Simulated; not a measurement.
# Sn₄C: from a coarse screen to converged energies

Theory: DFT PBE, scalar-relativistic, plane waves, PAW. The screen uses 420 eV, coarse Γ-centred meshes (up to 0.6 Å⁻¹ on the start cell), Gaussian smearing of 0.2 eV, tolerances of 0.08 eV/Å and 0.8 GPa and 16 steps at most, with the symmetry of each start kept. No spin polarisation. Energies are free energies per atom, good to about 0.1 eV/atom between metallic cells, end volumes are rough, and groups of ends are read at 0.1 Å.

The best distinct ends for Sn₄C, in the order of the screen (coordination counts Sn atoms around C (those within 1.25 times the shortest such distance or 1.15 times the sum of covalent radii, 1.27 where that leaves under three)):

```csv
cell,form,sites,coordination,k mesh,V (Å³/atom),ΔF (meV/atom)
1,I-43m,Sn 8c; C 2a,C 4,3×3×3,25.9,0
2,P-3m1,"Sn 2d, 2d; C 1a",C 6,5×5×2,22.9,48
3,Cmmm,"Sn 4j, 4g; C 2c",C 6,3×3×5,23.2,73
4,P-43m,Sn 4e; C 1a,C 4,3×3×3,25.5,106
```

Each was then relaxed again at the same cutoff on a converged mesh (about 0.25 Å⁻¹ or finer for metals, 0.3 Å⁻¹ for insulators) with narrower smearing and tight tolerances.

Q: What do the converged relaxations give?

A: The order becomes 2 < 3 < 4 < 1; relative to cell 1, the largest shift is 148 meV/atom, for cell 2.

```tsv
cell	k mesh	smearing (eV)	V (Å³/atom)	ΔE (meV/atom)	shift from the screen (meV/atom)	gap on mesh (eV)
1	8×8×8	0.10	26.3	0	0	0.00
2	12×12×4	0.10	22.8	-100	-148	0.00
3	6×6×10	0.10	23.5	-53	-126	0.00
4	6×6×6	0.10	25.5	-13	-119	0.00
```

Energies count from cell 1; meshes are those of each computed cell. The screen's values are free energies at wide smearing, which favour metallic cells; the refined ones are extrapolated to zero smearing.

Even the lowest cell shown lies +0.55 eV/atom against the elements' standard structures at this level. For metals, differences of a few meV/atom aren't resolved. Some candidate types were left out of the draw beforehand, so a known form may be missing.

Run times: 8 of the runs behind this (PBE cell relaxation; inputs of 5 atoms) took 7.5 s to 3.3 min of wall time each (median 33 s), on one thread of Arm Neoverse V2. Launch command: `dft run input.yaml --threads 1 --pin off --max-ram 2560MiB --backend cpu --events-out ev --progress --plain --runs-dir out`. The hosts were shared, and the program was a development build.
